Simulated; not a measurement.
## GaN (F-43m) under biaxial strain in the (111) plane

Aim: how do the optical modes of GaN (F-43m) shift and split under this strain?

Main program and level: unnamed code; DFT LDA, scalar-relativistic, plane waves, PAW; PAW set soft_1.

## (1) The starting structure

The structure is cubic, space group F-43m (No. 216). The conventional cell has a = 4.507 Å, b = 4.507 Å, c = 4.507 Å, α = 90.00°, β = 90.00°, γ = 90.00°. N has 4 Ga at 1.95 Å nearest. Ga has 4 N at 1.95 Å nearest. Farther neighbours and most contacts between anions are not listed.

## (2) Bringing the structure to rest

The cell and atoms are relaxed, since residual forces and stress would shift the frequencies.

File input.yaml:

```yaml
crystal:
  lattice:
    - [0.0, 2.2535006075, 2.2535006075]
    - [2.2535006075, 0.0, 2.2535006075]
    - [2.2535006075, 2.2535006075, 0.0]
  atoms:
    - { symbol: "N", position: [0.25, 0.25, 0.25] }
    - { symbol: Ga, position: [0.0, 0.0, 0.0] }
kpoints:
  mp_grid: { grid: [10, 10, 10] }
hamiltonian:
  xc: lda
  pseudopotentials: { kind: paw, paw: { folder: soft_1 }, xc_functional: pbe }
scf:
  occupations: { method: gaussian, width: 0.02 }
output:
  forces: true
  stress: true
  eigenvalues: true
relax:
  adjacent_minimum: "off"
  f_tol: 0.005
  max_steps: 80
  cell: { stress_tol: 0.05 }
```

Command:

```console
> dft run input.yaml --threads 4 --pin off --max-ram 10240MiB --backend cpu --events-out ev --progress --plain --runs-dir out
```

Numbers of over 12 decimals in the logs are rounded to 6 here.

Log:

```text
Engine: dft, x86_64-unknown-linux-gnu
Pseudopotentials: kind: paw
Pseudopotential: N, paw, valence charge 5, recommended cutoff 420 eV (normal), soft_1/N.paw
Pseudopotential: Ga, paw, valence charge 13, recommended cutoff 420 eV (normal), soft_1/Ga.paw
Functional definition: SPW92
  exchange = slater_x
  correlation = pw_c
Crystal: 2 atoms, lattice volume = 22.888 Å³
Basis set: ecut = 420 eV, 459 PW (Γ)
Bands: 13, of which v1, the nominal top of the filled ones, is band 9 counted from 1 (8 counted from 0)
Symmetry: 24 space group operations
Space group: F-43m (ITA 216), of the structure as read, at distance tolerance 2.8e-5 Å
k-points: 47 of 1000 (time reversal used)
Non-local potential: N, projectors of the file, l = 0: 2, l = 1: 2, l = 2: 1
Non-local potential: Ga, projectors of the file, l = 0: 2, l = 1: 2, l = 2: 3, l = 3: 1
PAW form: soft (Blöchl's): semilocal exchange-correlation on the pseudo side does not see the compensation charge
PAW frozen core: N, regenerated for the run's functional, and the local potential with it (the file was generated under x = pbe(κ = 0.804, μ = 0.219515), c = pbe(β = 0.066725))
PAW frozen core: Ga, regenerated for the run's functional, and the local potential with it (the file was generated under x = pbe(κ = 0.804, μ = 0.219515), c = pbe(β = 0.066725))
PAW one-centre angular grid: N, 110 points (default); XC on 64 Gauss nodes
PAW one-centre angular grid: Ga, 590 points (default); XC on 64 Gauss nodes
Initial density: superposition of atomic densities (chi_scale 0.1, normalization cell, long waves kept (reshape's long-wave potential 0.00 eV rms))
Initial wavefunctions: pseudopotential atomic-orbital guess
Functional: x = slater, c = lda
SCF iter   1: F=—  HF=-4082.668763 eV  |F-HF|=—  |Δ(HF+E_count)|=         —  Δρ=1.02e-1  dr2=2.07e0  ethr=3.10e-3  ⟨swp⟩=4.8  Hψ=3139  notcnv=0
preconditioner: auto → none  [insulator: Δε(μ)=2.582 eV  Ē_g=19.053 eV  σ=0.020 eV  W_gap=1.00  n_scr=8 (ndim 8)  ℏωp=32.9 eV  f_vac=0.000  D(μ)=0.00/eV (n_scr^D=0)  ε∞_Penn≈4.0]
SCF iter   2: F=—  HF=-4082.150932 eV  |F-HF|=—  |Δ(HF+E_count)|=   5.18e-1  Δρ=3.89e-2  dr2=2.88e-1  ethr=3.10e-3  ⟨swp⟩=2.6  Hψ=1415  notcnv=0
SCF iter   3: F=—  HF=-4082.079172 eV  |F-HF|=—  |Δ(HF+E_count)|=   7.18e-2  Δρ=1.14e-2  dr2=1.19e-2  ethr=1.60e-3  ⟨swp⟩=2.9  Hψ=1164  notcnv=0
SCF iter   4: F=—  HF=-4082.071535 eV  |F-HF|=—  |Δ(HF+E_count)|=   7.64e-3  Δρ=1.81e-3  dr2=3.04e-4  ethr=6.64e-5  ⟨swp⟩=2.0  Hψ=1273  notcnv=0
SCF iter   5: F=—  HF=-4082.071384 eV  |F-HF|=—  |Δ(HF+E_count)|=   1.51e-4  Δρ=2.82e-4  dr2=6.51e-6  ethr=1.69e-6  ⟨swp⟩=2.0  Hψ=1216  notcnv=0
SCF iter   6: F=—  HF=-4082.071387 eV  |F-HF|=—  |Δ(HF+E_count)|=   2.96e-6  Δρ=1.69e-5  dr2=3.23e-8  ethr=5.56e-10  ⟨swp⟩=3.6  Hψ=3070  notcnv=0
SCF iter   7: F=-4082.071387 eV  HF=-4082.071387 eV  |F-HF|=4.09e-12  |Δ(HF+E_count)|=   4.52e-9  Δρ=1.03e-6  dr2=9.94e-11  ethr=1.80e-10  ⟨swp⟩=1.9  Hψ=2061  notcnv=0
SCF 1 converged in 7 iterations: F = -4082.071387 eV  dr2 = 9.94e-11
  greatest PAW one-centre occupation: 0.996 electrons in one spin orbital (limit 2), on the Ga atom at site 1 (counted from 0), in its partial waves of l = 2
relax step   1: F+E_penalty+E_count = -4082.07138677 eV  Δ(F+E_penalty+E_count) = +0.000e0 eV  max|allowed force component| = 5.551e-17 eV/Å  Δτ_max = 0.0000 Å  P = -6.500 GPa  Ω = 22.888 Å³  (7 SCF iters, dr2 threshold 1.00e-7 eV, accepted)
Crystal: 2 atoms, lattice volume = 22.421 Å³
Basis set: ecut = 420 eV, 411 PW (Γ)
Initial density: handed on by an earlier stage of this run
Initial wavefunctions: those handed on with the density
iter 1 solved again at ethr=2.24e-5 eV; its pass at ethr=3.10e-3 eV (dr2=4.02e-3 eV) is discarded
SCF iter   1: F=—  HF=-4082.087159 eV  |F-HF|=—  |Δ(HF+E_count)|=         —  Δρ=4.12e-3  dr2=4.09e-3  ethr=2.24e-5  ⟨swp⟩=1.0  Hψ=3928  notcnv=0
preconditioner: auto → none  [insulator: Δε(μ)=1.904 eV  Ē_g=18.830 eV  σ=0.020 eV  W_gap=1.00  n_scr=8 (ndim 8)  ℏωp=33.3 eV  f_vac=0.000  D(μ)=0.00/eV (n_scr^D=0)  ε∞_Penn≈4.1]
SCF iter   2: F=—  HF=-4082.086102 eV  |F-HF|=—  |Δ(HF+E_count)|=   1.06e-3  Δρ=1.34e-3  dr2=4.96e-4  ethr=2.24e-5  ⟨swp⟩=2.7  Hψ=1027  notcnv=0
SCF iter   3: F=—  HF=-4082.085976 eV  |F-HF|=—  |Δ(HF+E_count)|=   1.26e-4  Δρ=3.72e-4  dr2=1.44e-5  ethr=2.75e-6  ⟨swp⟩=2.6  Hψ=979  notcnv=0
SCF iter   4: F=—  HF=-4082.085965 eV  |F-HF|=—  |Δ(HF+E_count)|=   1.09e-5  Δρ=1.07e-4  dr2=1.07e-6  ethr=8.00e-8  ⟨swp⟩=2.1  Hψ=958  notcnv=0
iter 5 did not close the SCF: its close was put off for the readings that it lacked (scf_convergence_deferred on its scf_iter line)
SCF iter   5: F=-4082.085965 eV  HF=-4082.085965 eV  |F-HF|=4.37e-9  |Δ(HF+E_count)|=   9.96e-8  Δρ=1.09e-5  dr2=9.02e-9  ethr=5.94e-9  ⟨swp⟩=2.1  Hψ=1030  notcnv=0
SCF iter   6: F=-4082.085965 eV  HF=-4082.085965 eV  |F-HF|=1.64e-11  |Δ(HF+E_count)|=   6.54e-9  Δρ=8.34e-7  dr2=8.40e-11  ethr=5.01e-11  ⟨swp⟩=1.1  Hψ=1936  notcnv=0
SCF 2 converged in 6 iterations: F = -4082.085965 eV  dr2 = 8.40e-11
relax step   2: F+E_penalty+E_count = -4082.08596511 eV  Δ(F+E_penalty+E_count) = -1.458e-2 eV  max|allowed force component| = 2.660e-17 eV/Å  Δτ_max = 0.0000 Å  P = -2.697 GPa  Ω = 22.421 Å³  energy of the carried Pulay correction = +1.081e-3 eV  (6 SCF iters, dr2 threshold 2.00e-7 eV, accepted)
Crystal: 2 atoms, lattice volume = 22.102 Å³
iter 1 solved again at ethr=1.11e-5 eV; its pass at ethr=3.10e-3 eV (dr2=2.00e-3 eV) is discarded
SCF iter   1: F=—  HF=-4082.089884 eV  |F-HF|=—  |Δ(HF+E_count)|=         —  Δρ=2.94e-3  dr2=2.04e-3  ethr=1.11e-5  ⟨swp⟩=1.4  Hψ=3580  notcnv=0
preconditioner: auto → none  [insulator: Δε(μ)=1.988 eV  Ē_g=18.939 eV  σ=0.020 eV  W_gap=1.00  n_scr=8 (ndim 8)  ℏωp=33.5 eV  f_vac=0.000  D(μ)=0.00/eV (n_scr^D=0)  ε∞_Penn≈4.1]
SCF iter   2: F=—  HF=-4082.089353 eV  |F-HF|=—  |Δ(HF+E_count)|=   5.31e-4  Δρ=9.57e-4  dr2=2.48e-4  ethr=1.11e-5  ⟨swp⟩=2.6  Hψ=1011  notcnv=0
SCF iter   3: F=—  HF=-4082.089290 eV  |F-HF|=—  |Δ(HF+E_count)|=   6.24e-5  Δρ=2.92e-4  dr2=8.82e-6  ethr=1.38e-6  ⟨swp⟩=2.9  Hψ=1002  notcnv=0
SCF iter   4: F=—  HF=-4082.089283 eV  |F-HF|=—  |Δ(HF+E_count)|=   7.33e-6  Δρ=8.23e-5  dr2=6.01e-7  ethr=4.90e-8  ⟨swp⟩=2.2  Hψ=974  notcnv=0
iter 5 did not close the SCF: its close was put off for the readings that it lacked (scf_convergence_deferred on its scf_iter line)
SCF iter   5: F=-4082.089283 eV  HF=-4082.089283 eV  |F-HF|=1.06e-9  |Δ(HF+E_count)|=   8.80e-8  Δρ=6.35e-6  dr2=3.18e-9  ethr=3.34e-9  ⟨swp⟩=2.0  Hψ=859  notcnv=0
SCF iter   6: F=-4082.089283 eV  HF=-4082.089283 eV  |F-HF|=1.05e-10  |Δ(HF+E_count)|=   2.03e-9  Δρ=8.27e-7  dr2=9.95e-11  ethr=1.76e-11  ⟨swp⟩=1.3  Hψ=1863  notcnv=0
SCF 3 converged in 6 iterations: F = -4082.089283 eV  dr2 = 9.95e-11
relax step   3: F+E_penalty+E_count = -4082.08928301 eV  Δ(F+E_penalty+E_count) = -3.318e-3 eV  max|allowed force component| = 3.701e-17 eV/Å  Δτ_max = 0.0000 Å  P = +0.160 GPa  Ω = 22.102 Å³  energy of the carried Pulay correction = +1.833e-3 eV  (6 SCF iters, dr2 threshold 2.00e-7 eV, accepted)
[...]
relax step   4: F+E_penalty+E_count = -4082.08924968 eV  Δ(F+E_penalty+E_count) = +3.333e-5 eV  max|allowed force component| = 3.412e-17 eV/Å  Δτ_max = 0.0000 Å  P = -0.004 GPa  Ω = 22.119 Å³  energy of the carried Pulay correction = +1.791e-3 eV  (6 SCF iters, dr2 threshold 6.44e-8 eV, accepted)
[...]
relax step   5: F+E_penalty+E_count = -4082.08780461 eV  Δ(F+E_penalty+E_count) = +1.445e-3 eV  max|allowed force component| = 1.735e-17 eV/Å  Δτ_max = 0.0000 Å  P = -0.107 GPa  Ω = 22.119 Å³  stress off target by 1.07e-1 GPa  SCF on the basis re-selected at this cell (its energy is not comparable with the rows above)  (6 SCF iters)
[...]
relax step   6: F+E_penalty+E_count = -4082.08783562 eV  Δ(F+E_penalty+E_count) = -3.101e-5 eV  max|allowed force component| = 1.503e-17 eV/Å  Δτ_max = 0.0000 Å  P = -0.001 GPa  Ω = 22.108 Å³  energy of the carried Pulay correction = +2.715e-5 eV  (6 SCF iters, dr2 threshold 2.85e-8 eV, accepted)
iter 1 solved again at ethr=2.05e-8 eV; its pass at ethr=3.10e-3 eV (dr2=3.68e-6 eV) is discarded
SCF iter   1: F=—  HF=-4082.087777 eV  |F-HF|=—  |Δ(HF+E_count)|=         —  Δρ=5.48e-6  dr2=9.93e-10  ethr=2.05e-8  ⟨swp⟩=3.2  Hψ=4954  notcnv=0
preconditioner: auto → none  [insulator: Δε(μ)=1.961 eV  Ē_g=18.927 eV  σ=0.020 eV  W_gap=1.00  n_scr=8 (ndim 8)  ℏωp=33.5 eV  f_vac=0.000  D(μ)=0.00/eV (n_scr^D=0)  ε∞_Penn≈4.1]
SCF iter   2: F=—  HF=-4082.087778 eV  |F-HF|=—  |Δ(HF+E_count)|=   1.60e-6  Δρ=2.80e-6  dr2=2.96e-10  ethr=5.52e-12  ⟨swp⟩=2.0  Hψ=1024  notcnv=0
SCF iter   3: F=—  HF=-4082.087778 eV  |F-HF|=—  |Δ(HF+E_count)|=  1.44e-10  Δρ=6.47e-7  dr2=2.18e-11  ethr=1.65e-12  ⟨swp⟩=2.3  Hψ=1011  notcnv=0
iter 4 did not close the SCF: its close was put off for the readings that it lacked (scf_convergence_deferred on its scf_iter line)
SCF iter   4: F=-4082.087778 eV  HF=-4082.087778 eV  |F-HF|=1.36e-12  |Δ(HF+E_count)|=  2.27e-11  Δρ=1.50e-7  dr2=1.38e-12  ethr=1.00e-12  ⟨swp⟩=2.0  Hψ=832  notcnv=0
iter 5 did not close the SCF: its close was put off for the readings that it lacked (scf_convergence_deferred on its scf_iter line)
SCF iter   5: F=-4082.087778 eV  HF=-4082.087778 eV  |F-HF|=9.09e-13  |Δ(HF+E_count)|=  4.55e-13  Δρ=1.25e-8  dr2=8.04e-15  ethr=1.00e-12  ⟨swp⟩=1.0  Hψ=611  notcnv=0
iter 6 did not close the SCF: its close was put off for the readings that it lacked (scf_convergence_deferred on its scf_iter line)
SCF iter   6: F=-4082.087778 eV  HF=-4082.087778 eV  |F-HF|=9.09e-13  |Δ(HF+E_count)|=  1.36e-12  Δρ=1.56e-9  dr2=1.97e-16  ethr=1.00e-12  ⟨swp⟩=1.0  Hψ=611  notcnv=0
iter 7 did not close the SCF: its close was put off for the readings that it lacked (scf_convergence_deferred on its scf_iter line)
SCF iter   7: F=-4082.087778 eV  HF=-4082.087778 eV  |F-HF|=0.00e0  |Δ(HF+E_count)|=    0.00e0  Δρ=2.17e-10  dr2=5.93e-18  ethr=1.00e-12  ⟨swp⟩=1.0  Hψ=611  notcnv=0
SCF iter   8: F=-4082.087778 eV  HF=-4082.087778 eV  |F-HF|=9.09e-13  |Δ(HF+E_count)|=    0.00e0  Δρ=3.19e-11  dr2=1.34e-19  ethr=1.00e-12  ⟨swp⟩=1.2  Hψ=1464  notcnv=0
SCF 7 converged in 8 iterations: F = -4082.087778 eV  dr2 = 1.34e-19
relax step   7: F+E_penalty+E_count = -4082.08777815 eV  Δ(F+E_penalty+E_count) = +5.747e-5 eV  max|allowed force component| = 1.156e-17 eV/Å  Δτ_max = 0.0000 Å  P = -0.001 GPa  Ω = 22.108 Å³  stress off target by 1.38e-3 GPa  SCF on the basis re-selected at this cell (its energy is not comparable with the rows above)  (8 SCF iters)
basis re-selected at this cell: Δ(F+E_penalty+E_count) = +5.747e-5 eV, ΔP = -0.001 GPa vs the last step (what re-selecting the basis moved, of the pressure what is left beyond the Pulay correction that the steps carried, after the strain that the cell walked since its last selection, with what the two solves' SCF thresholds leave and, on support functions, any second-order correction that the steps lacked; it is no m [...]
SCF converged after 8 iterations
Free energy (F): -4082.087778 eV
Harris-Foulkes:  -4082.087778 eV  (|F-HF|=9.09e-13)
Internal energy: -4082.087778 eV  (E = F + TS)
E sigma→0 (E₀):  -4082.087778 eV
Fermi energy:    10.786264 eV
--- Per-component energies (eV) ---
  E_band       = -4.800309
  E_kinetic    = 241.784932
  E_local      = -1390.188623  (includes V_loc(G=0)·N_el)
  E_nonlocal   = -51.791858
  E_hartree    = 883.352142
  E_xc         = -121.845786
  E_vxc        = -131.438246  (∫ρ·V_xc dr)
  E_paw        = -2039.317283  (= ΣΔE_a)
  E_vpaw       = -439.871437  (= ΣTr[D̂ρ^β])
  E_aug_tail   = 0.000639  (compensation charges beyond the density's cutoff)
  E_ewald      = -1605.890465
  E_core_change = 1.808525  (= ΣΔE_core)
  E_smearing   = -0.000000  (= −TS)
  E_closure    = 0.000000  (closes the sum)
  Σ components = -4082.087778   (vs F -4082.087778, Δ=0.00e0)
--- Forces (eV/Å), atoms counted from 1 ---
  atom   1  N     -0.00000000     0.00000000     0.00000000
  atom   2  Ga    -0.00000000     0.00000000     0.00000000
  max |Σ_I F_I| component: 5.09e-17 eV/Å
--- Stress (GPa, compression-positive) ---
       -0.001384      -0.000000      -0.000000
       -0.000000      -0.001384       0.000000
       -0.000000       0.000000      -0.001384
  P = ⅓ Tr σ = -0.0014 GPa (-0.014 kbar)
--- Band table (eV; the first three rows and the last of 47) ---
  k-point 0: bands = [... 5 lower, -3.4683, 9.8055, 9.8055, 9.8055, 11.7668, 20.1474, 20.1474, 20.1474]
  k-point 1: bands = [... 5 lower, -3.4698, 8.7244, 9.6920, 9.6920, 12.5799, 19.6436, 20.3182, 20.3182]
  k-point 2: bands = [... 5 lower, -3.4687, 6.8628, 9.4143, 9.4143, 13.6387, 18.8623, 20.5904, 20.5904]
  k-point 46: bands = [... 5 lower, -1.3030, 3.8369, 6.0209, 6.0263, 15.6019, 18.1657, 20.6834, 20.9635]
--- Relaxed structure (5 steps of the walk, 5 accepted, 2 SCFs on fresh bases) ---
  F+E_penalty+E_count = -4082.08777815 eV   max|allowed force component| = 1.156e-17 eV/Å   (the final SCF, on the basis selected at the relaxed cell)
  cell:  # Å, volume = 22.1077 Å³
    - [0, 2.227603, 2.227603]
    - [2.227603, 0, 2.227603]
    - [2.227603, 2.227603, 0]
  atoms:
    - { symbol: N, position: [0.25, 0.25, 0.25] }
    - { symbol: Ga, position: [0, 0, 0] }
```

Run time: 7.2 s. Hardware: 4 threads of Intel Xeon at 2.70GHz, shared host; peak memory 0.35 GiB; 23 s of CPU time.

Relaxation path:

```csv
step,energy less that of the first step (eV),largest force component (eV/Å),pressure (GPa),volume (Å³)
1,0.0000,0.0000,-6.50,22.89
2,-0.0146,0.0000,-2.70,22.42
3,-0.0179,0.0000,0.16,22.10
4,-0.0179,0.0000,0.00,22.12
5*,-0.0164,0.0000,-0.11,22.12
6,-0.0164,0.0000,0.00,22.11
7*,-0.0164,0.0000,0.00,22.11
```

Relaxation steps marked * repeat the geometry before them on a plane-wave basis chosen anew for their cell, so energy and pressure can jump there.

Forces are held to the 24 operations that the run works with; a distortion that breaks them can't arise in this run.

```csv
"conventional cell, symmetrised",before,after,change
a (Å),4.507,4.455,-1.1 %
b (Å),4.507,4.455,-1.1 %
c (Å),4.507,4.455,-1.1 %
volume (Å³/atom),11.44,11.05,-3.4 %
```

Final coordinates:

```xyz
2
Lattice="0.0000 2.2276 2.2276 2.2276 0.0000 2.2276 2.2276 2.2276 0.0000" Properties=species:S:1:pos:R:3 pbc="T T T"
N     1.1138    1.1138    1.1138
Ga    0.0000    0.0000    0.0000
```

This step gave:

| Quantity | Value |
| --- | --- |
| pressure | -0.001384 GPa |
| gap on the k-mesh | 1.961 eV |
| volume per atom | 11.05 Å³ |

In this step the volume went from 11.44 to 11.05 Å³/atom.

## (3) Tight relaxation

Phonons need small forces and stress, so the relaxation is finished with tight tolerances on 12×12×12 k points.

input.yaml, the sections that differ from step 2:

```yaml
crystal:
  lattice:
    - [0.0, 2.227602511, 2.227602511]
    - [2.227602511, 0.0, 2.227602511]
    - [2.227602511, 2.227602511, 0.0]
  atoms:
    - { symbol: "N", position: [0.25, 0.25, 0.25] }
    - { symbol: Ga, position: [0.0, 0.0, 0.0] }
kpoints:
  mp_grid: { grid: [12, 12, 12] }
scf:
  occupations: { method: fixed }
relax:
  adjacent_minimum: "off"
  f_tol: 0.001
  max_steps: 60
  cell: { stress_tol: 0.01 }
# hamiltonian, output: as in step 2
```

Log:

```text
[...]
Crystal: 2 atoms, lattice volume = 22.108 Å³
Basis set: ecut = 420 eV, 411 PW (Γ)
Bands: 13, of which v1, the nominal top of the filled ones, is band 9 counted from 1 (8 counted from 0)
Symmetry: 24 space group operations
[...]
k-points: 72 of 1728 (time reversal used)
[...]
k-point 71: bands = [... 5 lower, -1.2721, 3.8936, 5.9120, 5.9422, 15.9946, 18.3826, 20.2309, 20.8609]
--- Relaxed structure (1 steps of the walk, 1 accepted, 1 SCFs on fresh bases) ---
[...]
cell:  # Å, volume = 22.1077 Å³
    - [0.0, 2.227602511, 2.227602511]
    - [2.227602511, 0.0, 2.227602511]
    - [2.227602511, 2.227602511, 0.0]
  atoms:
    - { symbol: N, position: [0.250000, 0.250000, 0.250000] }
    - { symbol: Ga, position: [0.0, 0.0, 0.0] }
[key lines of the parts left out:]
SCF converged after 5 iterations
Free energy (F): -4082.087848 eV
Fermi energy:    9.805454 eV
P = ⅓ Tr σ = -0.0007 GPa (-0.007 kbar)
```

Run time: 2.4 s. Hardware: 4 threads; peak memory 0.35 GiB; 7.3 s of CPU time.

Little changed from the start: no atom moved by 0.005 Å and no cell edge by 0.1 %.

This step gave:

| Item | Value |
| --- | --- |
| pressure | -7.36e-4 GPa |

The forces vanish by symmetry and the pressure is -0.001 GPa, within the tolerances set. The cell now holds 11.05 Å³/atom.

(Continued in part 2 of 3.)

[Logs are printed without paths, hosts, clocks, repeated set-up lines and the standing remarks that a program may print on its own settings, such as how far it seeks lower states.]

[Hosts, paths, dates, database ids (printed as entryN), source tags and the programs' standing remarks are cut or masked in the printed files.]
